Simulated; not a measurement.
Input

```yaml
crystal:
  lattice:
    - [-1.2508581168, 1.2508581168, 1.2508581168]
    - [1.2508581168, -1.2508581168, 1.2508581168]
    - [1.2508581168, 1.2508581168, -1.2508581168]
  atoms:
    - { symbol: Be, position: [0.0, 0.0, 0.0] }
hamiltonian:
  xc: r2scan0
  pseudopotentials:
    kind: paw
    paw:
      Be: "pseudopotentials/Be.paw"
basis:
  ecutwfc: 500
  fft_grid_basis: typed
kpoints:
  mp_grid: { grid: [9, 9, 9], shift: [0, 0, 0] }
magnetization:
  spin_polarized: false
scf:
  occupations: { method: fermi_dirac, width: 0.1 }
output:
  write_density: true
  write_potential: true
  elf: true
  volumetric_format: npy
```

Terminal output

```
Engine: dft, x86_64-unknown-linux-gnu
Pseudopotentials: kind: paw
Pseudopotential: Be, paw, valence charge 2, recommended cutoff 500 eV (meta_gga) 
Functional definition: r2SCAN0
  parameter a = 0.25
  parameter k0 = 0.174
  parameter k1 = 0.065
  parameter a1 = 4.9479
  exchange = (1 - a)*r2scan_x(k0 = k0, k1 = k1, a1 = a1) + a*exact_x
  correlation = r2scan_c
Crystal: 1 atoms, lattice volume = 7.829 Å³
Basis set: ecut = 500 eV, 201 PW (Γ), exchange–correlation on 64×64×64 points (64 copies of the dense FFT grid, shifted against one another)
Bands: 5, of which v1, the nominal top of the filled ones, is band 1 counted from 1 (0 counted from 0)
Symmetry: 48 space group operations
Space group: Im-3m (ITA 229), of the structure as read, at distance tolerance 2.0e-5 Å
k-points: 35 of 729
Non-local potential: Be, projectors of the file, l = 0: 2, l = 1: 2, l = 2: 1
PAW form: soft (Blöchl's): semilocal exchange-correlation on the pseudo side does not see the compensation charge
PAW frozen core: Be, regenerated for the run's functional, and the local potential with it (the file was generated under x = pbe(κ = 0.804, μ = 0.2195149727645171), c = pbe(β = 0.06672455060314922))
PAW one-centre angular grid: Be, 302 points (default); XC on 255 of its mesh's 2635 points in the sphere
Initial density: superposition of atomic densities (neutral atoms: chi_scale 0, normalization atom), corrected by the library's trained network
Initial wavefunctions: pseudopotential atomic-orbital guess
Functional: x = r2scan, c = r2scan; τ floored in thin density (d = 2e-4 eV/Å³), warm-up for x = 0.75 r2scan + 0.25 exact, c = r2scan; τ floored in thin density (d = 2e-4 eV/Å³)
SCF iter   1: F=—  HF=-93.249139 eV  |F-HF|=—  |Δ(HF+E_count)|=         —  Δρ=3.72e-3  dr2=7.55e-4  dr2_τ=2.99e-2  ethr=1.77e-3  ⟨swp⟩=5.8  Hψ=786  notcnv=0
SCF iter   2: F=—  HF=-93.254355 eV  |F-HF|=—  |Δ(HF+E_count)|=   5.22e-3  Δρ=2.81e-3  dr2=4.27e-4  dr2_τ=2.17e-6  ethr=3.77e-5  ⟨swp⟩=3.2  Hψ=402  notcnv=0  defer=1
SCF iter   3: F=—  HF=-93.254362 eV  |F-HF|=—  |Δ(HF+E_count)|=   6.57e-6  Δρ=1.07e-3  dr2=5.75e-5  dr2_τ=4.84e-6  ethr=2.13e-5  ⟨swp⟩=1.9  Hψ=215  notcnv=0
SCF iter   4: F=—  HF=-93.254360 eV  |F-HF|=—  |Δ(HF+E_count)|=   1.50e-6  Δρ=4.98e-4  dr2=1.25e-5  dr2_τ=1.58e-7  ethr=2.87e-6  ⟨swp⟩=1.9  Hψ=213  notcnv=0
iter 5 solved again at ethr=1.76e-8 eV; its pass at ethr=6.25e-7 eV (dr2=3.51e-7 eV) is discarded
SCF iter   5: F=—  HF=-93.254360 eV  |F-HF|=—  |Δ(HF+E_count)|=   4.31e-8  Δρ=8.34e-5  dr2=3.49e-7  dr2_τ=1.86e-9  ethr=1.76e-8  ⟨swp⟩=1.9  Hψ=426  notcnv=0
SCF iter   6: F=—  HF=-93.254360 eV  |F-HF|=—  |Δ(HF+E_count)|=   7.41e-9  Δρ=7.33e-6  dr2=2.67e-9  dr2_τ=2.26e-11  ethr=1.74e-8  ⟨swp⟩=1.9  Hψ=213  notcnv=0
SCF iter   7: F=-93.254360 eV  HF=-93.254360 eV  |F-HF|=2.27e-13  |Δ(HF+E_count)|=  9.73e-11  Δρ=3.52e-7  dr2=5.84e-12  dr2_τ=1.61e-13  ethr=1.33e-10  ⟨swp⟩=1.9  Hψ=213  notcnv=0
SCF 1 converged in 7 iterations: F = -93.254360 eV  dr2 = 5.84e-12
Initial density: handed on by an earlier stage of this run
Initial wavefunctions: those handed on with the density
Functional: x = 0.75 r2scan + 0.25 exact, c = r2scan; τ floored in thin density (d = 2e-4 eV/Å³)
Frozen-core exchange: fock
iter 1 solved again at ethr=6.62e-7 eV; its pass at ethr=1.00e-1 eV (dr2=1.32e-5 eV) is discarded
SCF iter   1: F=—  HF=-93.245606 eV  |F-HF|=—  |Δ(HF+E_count)|=         —  Δρ=5.34e-4  dr2=3.23e-5  dr2_τ=2.32e-6  ethr=6.62e-7  ⟨swp⟩=4.7  Hψ=984  notcnv=0
SCF iter   2: F=—  HF=-93.245799 eV  |F-HF|=—  |Δ(HF+E_count)|=   1.93e-4  Δρ=2.81e-4  dr2=3.87e-6  dr2_τ=2.92e-7  ethr=6.53e-7  ⟨swp⟩=2.0  Hψ=214  notcnv=0
SCF iter   3: F=—  HF=-93.245798 eV  |F-HF|=—  |Δ(HF+E_count)|=   1.16e-6  Δρ=7.82e-5  dr2=2.81e-7  dr2_τ=2.19e-8  ethr=1.86e-7  ⟨swp⟩=1.9  Hψ=213  notcnv=0
SCF iter   4: F=-93.245798 eV  HF=-93.245798 eV  |F-HF|=1.32e-10  |Δ(HF+E_count)|=   1.97e-7  Δρ=4.05e-6  dr2=4.86e-10  dr2_τ=7.34e-11  ethr=1.38e-8  ⟨swp⟩=2.1  Hψ=222  notcnv=0  defer=3
SCF 2 converged in 4 iterations: F = -93.245798 eV  dr2 = 4.86e-10
hybrid outer 1: dexx = +1.722e-4 eV, tail = 7.14e-8 eV
Frozen-core exchange: fock
SCF iter   1: F=—  HF=-93.245801 eV  |F-HF|=—  |Δ(HF+E_count)|=         —  Δρ=8.04e-6  dr2=1.24e-9  dr2_τ=2.13e-10  ethr=5.00e-8  ⟨swp⟩=4.1  Hψ=523  notcnv=0
SCF iter   2: F=-93.245801 eV  HF=-93.245801 eV  |F-HF|=1.90e-12  |Δ(HF+E_count)|=  4.04e-10  Δρ=4.01e-6  dr2=3.02e-10  dr2_τ=6.99e-11  ethr=6.07e-11  ⟨swp⟩=2.9  Hψ=259  notcnv=0  defer=5
SCF 3 converged in 2 iterations: F = -93.245801 eV  dr2 = 3.02e-10
hybrid outer 2: dexx = +1.018e-9 eV, tail = 8.69e-10 eV, Δε = 2.53e-4 eV (about 2.60e-5 eV left of the loop's levels)
hybrid SCF converged: 2 outer / 6 inner (+7 warm-up), last move |dexx| = 1.02e-9 eV, tail = 8.69e-10 eV
Stability not checked: this state was not tested for a lower state beside it, because the functional holds exact exchange (a hybrid, or Hartree-Fock), whose exchange loop this test does not read (fock_operator; see scf.lower_state_search)
Free energy (F): -93.245801 eV
Frozen-core exchange: fock
Harris-Foulkes:  -93.245801 eV  (|F-HF|=1.90e-12)
Internal energy: -93.241923 eV  (E = F + TS)
E sigma→0 (E₀):  -93.243862 eV
Entropy (-TS):   -0.003878 eV (-3.878 meV/atom)
Fermi energy:    9.612322 eV
--- Per-component energies (eV) ---
  E_band       = 3.768079
  E_kinetic    = 21.108549
  E_local      = 3.381573  (includes V_loc(G=0)·N_el)
  E_nonlocal   = 4.051052
  E_hartree    = 0.028837
  E_xc         = -14.995250
  E_vxc        = -17.187523  (∫ρ·V_xc dr)
  E_exx        = -3.410043  (= α·E_x^exact, valence–valence)
  E_paw        = -61.494622  (= ΣΔE_a)
  E_vpaw       = -1.284425  (= ΣTr[D̂ρ^β])
  E_aug_tail   = -0.000000  (compensation charges beyond the density's cutoff)
  E_vtau       = 0.461250  (kinetic-family band-sum trace: ∫τ·v_τ [+ j·A + Jᵃ·Aᵃ] dr)
  E_ewald      = -41.894177
  E_core_change = -0.017841  (= ΣΔE_core)
  E_smearing   = -0.003878  (= −TS)
  E_closure    = -0.000000  (closes the sum)
  Σ components = -93.245801   (vs F -93.245801, Δ=0.00e0)
--- Band table (eV; the first three rows and the last of 35) ---
  k-point 0: bands = ["-5.6894", "31.4799", "31.4799"]
  k-point 1: bands = ["-5.1803", "28.9578", "29.7965"]
  k-point 2: bands = ["-3.6484", "22.7798", "27.0641"]
  k-point 34: bands = ["11.8064", "14.7812", "14.7812"]
  guard bands above this table: 2 of the run's 5 bands. The solve was not asked for them (output.publish_guard_bands: true or output.eigenvalues: true publishes all)
```

Command:

```sh
dft run input.yaml --threads 4 --pin off --max-ram 8192MiB --backend cpu --events-out ev --progress --plain --runs-dir out
```

On 4 threads of Intel(R) Xeon(R) Platinum 8488C (Sapphire Rapids) (shared host) this took about 1.5 s of wall time and 4.3 s of CPU time, with 0.65 GiB at the peak.
